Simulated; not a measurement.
## Heating and cooling a random packing of Zr$_{11}$Ni$_{5}$

A packing of 16 atoms, thrown in at random and pushed apart as soft spheres with like charges further apart (5 Ni, 11 Zr) went through Langevin stages in a fixed cell of 20.88 Å³/atom, at one k point, without spin and with a Fermi–Dirac width of kT (0.05 eV at least). Computed with DFT PBE, scalar-relativistic, plane waves, PAW.

```json
{"thermostat (K)": "2900", "duration (fs)": "72", "friction (1/fs)": "0.030", "cutoff (eV)": "320", "mean T (K)": "2805", "mean P (GPa)": "1.3", "mean square displacement (Å²)": "0.14"}
{"thermostat (K)": "2900", "duration (fs)": "387", "friction (1/fs)": "0.030", "cutoff (eV)": "420", "mean T (K)": "3066", "mean P (GPa)": "3.9", "mean square displacement (Å²)": "0.49"}
{"thermostat (K)": "2090", "duration (fs)": "315", "friction (1/fs)": "0.030", "cutoff (eV)": "420", "mean T (K)": "1892", "mean P (GPa)": "0.7", "mean square displacement (Å²)": "0.35"}
{"thermostat (K)": "1160", "duration (fs)": "324", "friction (1/fs)": "0.030", "cutoff (eV)": "420", "mean T (K)": "1320", "mean P (GPa)": "-1.6", "mean square displacement (Å²)": "0.34"}
{"thermostat (K)": "300", "duration (fs)": "447", "friction (1/fs)": "0.030", "cutoff (eV)": "420", "mean T (K)": "329", "mean P (GPa)": "-4.3", "mean square displacement (Å²)": "0.13"}
```

Means run over the second half of a stage; pressure includes the kinetic part; displacements count from the stage's start, the atoms' common shift taken off. In so short a run the atoms moved about a bond length or less in the hot stages, so this is an annealed packing, not a quenched equilibrium liquid.

Cell and atoms were then relaxed on coarser meshes and computed once more: Cutoff 420 eV; k points 4×4×5 on the computed 16-atom cell (Γ-centred); Gaussian smearing, width 0.10 eV; no spin polarisation.

Problem. What structure is left?

Solution. One draw of many: 19.39 Å³/atom with no gap on the mesh, 0.16 eV/atom below the elements' standard states (static lattices, no corrections for gases) (a random packing after short dynamics, relaxed).

Counting as bonded all pairs within 1.3 times the summed covalent radii:

```csv
atom → neighbour,mean count,mean length (Å),spread (Å)
Ni → Ni,1.20,2.81,0.13
Ni → Zr,9.00,2.86,0.28
Zr → Ni,4.09,2.86,0.28
Zr → Zr,12.00,3.48,0.45
```

Angles between all pairs of such bonds at an atom (mean ± spread): 98 ± 33° at Ni, 95 ± 35° at Zr.

```
Zr Ni
1.0
     5.80320   -0.07344    0.14292
    -0.08942    6.93219    0.01423
     0.10406    0.02985    7.71588
Zr Ni
11 5
Direct
  0.32456 0.12040 0.05765
  0.55411 0.79184 0.28641
  0.10633 0.28740 0.69839
  0.82918 0.12763 0.04499
  0.54808 0.21567 0.41830
  0.09536 0.45743 0.30425
  0.05435 0.95206 0.44859
  0.34970 0.61385 0.93961
  0.73268 0.57719 0.58003
  0.85425 0.61817 0.95021
  0.56454 0.95236 0.71376
  0.58429 0.31860 0.80542
  0.06546 0.90549 0.78848
  0.07273 0.81712 0.15371
  0.24702 0.63534 0.59506
  0.59187 0.43487 0.16771
```

The final mesh leaves forces up to 0.23 eV/Å and stresses up to 0.7 GPa: the relaxation ran on a coarser mesh, so the cell's shape, its bonds and its energy belong partly to that mesh.

The relaxation stopped before its thresholds.

The k mesh is coarse. Spin polarisation was left out, and a magnetic state may lie lower.

Cost: 6 runs of about 57 core-minutes in all (earlier runs that led there not counted), on Arm Neoverse V2 (shared hosts).